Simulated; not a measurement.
GdTl3 with scf.occupations.method, scf.occupations.width changed

Level of theory: r2SCAN, collinear spin, scalar-relativistic; plane waves to 500 eV (PAW set soft_2), k-mesh 4×4×4. These are the settings of the reference run.

Cell:

```
cell
1.0
    -4.7489    4.7489    4.7489
     4.7489   -4.7489    4.7489
     4.7489    4.7489   -4.7489
Gd Tl
4 12
Direct
  0.5000 0.0000 0.5000
  0.0000 0.5000 0.5000
  0.0000 0.0000 0.0000
  0.5000 0.5000 0.0000
  0.5000 0.7500 0.7500
  0.0000 0.2500 0.7500
  0.0000 0.7500 0.2500
  0.5000 0.2500 0.2500
  0.2500 0.2500 0.5000
  0.7500 0.7500 0.5000
  0.7500 0.2500 0.0000
  0.2500 0.7500 0.0000
  0.2500 0.5000 0.2500
  0.7500 0.0000 0.2500
  0.7500 0.5000 0.7500
  0.2500 0.0000 0.7500
```

The reference run of this cell is solved again as a single point with these keys changed:

| key | reference run | changed run |
| --- | --- | --- |
| scf.occupations.method | gaussian | fermi_dirac |
| scf.occupations.width | 0.05 | 0.025 |

Task: How does the changed run end?

Result: 

| quantity | reference run | changed run |
| --- | --- | --- |
| energy, changed less reference (meV an atom) | 0 | 0.0 |
| pressure (GPa) | -0.1 | -0.1 |
| largest force (eV/Å) | 0.00 | 0.00 |
| gap on the mesh (eV) | 0.00 | 0.00 |
| moment of the cell (μB) | 28.51 | 28.51 |

The results hardly move, so these settings together matter little here. It took 20 iterations.

Caveats: the reference run: Gd without a U keeps its half-filled shell, but its 4f levels lie too near the Fermi level; the reference run: open f or d shells may hold a state above the lowest; a single point, atoms not relaxed again.

Timing: two timed runs behind this (inputs of 16 atoms) needed 21 s of wall time each, on 8 threads of Intel Xeon 6975P-C (Granite Rapids). Among them: r2SCAN single point, 21 s. Launch command: `dft run input.yaml --threads 8 --pin off --max-ram 14336MiB --backend cpu --events-out ev --progress --plain --runs-dir out`. The hosts were shared with other jobs. The program was a development build.
